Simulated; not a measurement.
**PbSe (rocksalt): a single-point run**

Aim: a sound single-point run of PbSe (rocksalt). The structure is shown as the input types it.

Method: DFT r2SCAN, scalar-relativistic, plane waves, PAW.

4 further runs of the same task are left out: 2 that didn't finish, 2 set aside as unsound or not needed.

**1. The starting structure**

The structure is cubic, space group Fm-3m (No. 225). The conventional cell has a = 4.325 Å, b = 4.325 Å, c = 4.325 Å, α = 90.00°, β = 90.00°, γ = 90.00°. Pb (site symmetry m-3m) has 6 Se at 2.16 Å as nearest neighbours. Se (site symmetry m-3m) is surrounded by 6 Pb at 2.16 Å.

Structure file:

```xyz
2
Lattice="0.0000 2.1623 2.1623 2.1623 0.0000 2.1623 2.1623 2.1623 0.0000" Properties=species:S:1:pos:R:3 pbc="T T T"
Pb    2.1623    2.1623    2.1623
Se    0.0000    0.0000    0.0000
```

**2. The calculation**

File input.yaml:

```yaml
crystal:
  lattice:
    - [0.0, 2.16229636, 2.16229636]
    - [2.16229636, 0.0, 2.16229636]
    - [2.16229636, 2.16229636, 0.0]
  atoms:
    - { symbol: Pb, position: [0.5, 0.5, 0.5] }
    - { symbol: Se, position: [0.0, 0.0, 0.0] }
basis:
  ecutwfc: 500
  ecutrho_ratio: 4
kpoints:
  mp_grid: { grid: [10, 10, 10] }
hamiltonian:
  xc: r2scan
scf:
  occupations: { method: gaussian, width: 0.05 }
  max_iter: 50
output:
  forces: true
  stress: true
```

Run with:

```console
$ dft run input.yaml --threads 4 --pin off --max-ram 7168MiB --backend cpu --events-out ev --progress --plain --runs-dir out
```

What happens when this is run?

The program finished normally. It gives a pressure of 555 GPa, which is large; a structure far from rest gives such values too, whatever the setting.

All distances are much too short, so cores begin to overlap. The shortest distance in the input is 2.16 Å, between atoms 1 (Pb) and 2 (Se).

What to do: use the intended lattice or bond lengths.

Time and hardware: one of the runs behind this, the r2SCAN single point (2 atoms in its input), took 1.9 s (wall time) on 4 threads of Arm Neoverse V2, with a peak memory of 0.53 GiB. The host was shared with other jobs. The program was a development build.
